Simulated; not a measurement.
Method: DFT PBE, scalar-relativistic, plane waves, PAW. Settings: cutoff 420 eV, Γ-centred meshes spaced at most about 0.3 Å⁻¹, and about 0.25 Å⁻¹ or finer for metals (2π included), Gaussian smearing. No spin polarisation.

All energies are static (0 K, no zero-point motion).

Compare these two cells of SrB2, each relaxed at this level.

1.

```
CELL_PARAMETERS angstrom
0.00000 2.89880 2.89880
2.89880 0.00000 2.89880
2.89880 2.89880 0.00000
ATOMIC_POSITIONS crystal
Sr 0.75000 0.75000 0.75000
B 0.25000 0.25000 0.25000
B 0.50000 0.50000 0.50000
```

2.

```
CELL_PARAMETERS angstrom
0.00000 3.42658 3.42658
3.42658 0.00000 3.42658
3.42658 3.42658 0.00000
ATOMIC_POSITIONS crystal
Sr 0.75000 0.75000 0.75000
Sr 0.50000 0.50000 0.50000
B 0.12500 0.12500 0.62500
B 0.12500 0.62500 0.12500
B 0.12500 0.12500 0.12500
B 0.62500 0.12500 0.12500
```

Question: Which form is favoured at zero pressure, and by what margin per atom?

Answer: Cell 2 is lower, by 29 meV/atom. Cell 1 has space group F-43m (No. 216), 16.2 Å³/atom and a gap of 0.87 eV on its mesh; cell 2 has the cubic Laves (C15) type, space group Fd-3m (No. 227), 13.4 Å³/atom and no gap. Counting B atoms around Sr (those within 1.25 times the shortest such distance or 1.15 times the sum of covalent radii; a plus sign parts nearer from farther groups), cell 1 has Sr 4+6 and cell 2 has Sr 12. The denser one is the lower, and pressure would at first widen the difference. Even the lower one lies +1.14 eV/atom against the reference forms of the elements (uncorrected), so neither is stable at this level. In cell 1, Sr has 4 B at 2.51 Å and 6 B at 2.90 Å; B on its first site has 4 B at 2.51 Å and 6 Sr at 2.90 Å; around B on its second site lie 4 B at 2.51 Å and 4 Sr at 2.51 Å. In cell 2, around Sr lie 12 B at 2.84 Å and 4 Sr at 2.97 Å; B is surrounded by 6 B at 2.42 Å and 6 Sr at 2.84 Å. Both come from invented guesses. The lowest form computed isn't among them: it has space group Cmmm (No. 65), 16.5 Å³/atom and lies 1.24 eV/atom below the best shown.

For metals, differences of a few meV/atom aren't resolved. Kohn–Sham gaps at this level usually fall short of measured ones. Cells relaxed within their symmetry can be saddle points. Some candidate types were left out of the draw beforehand, so a known form may be missing.
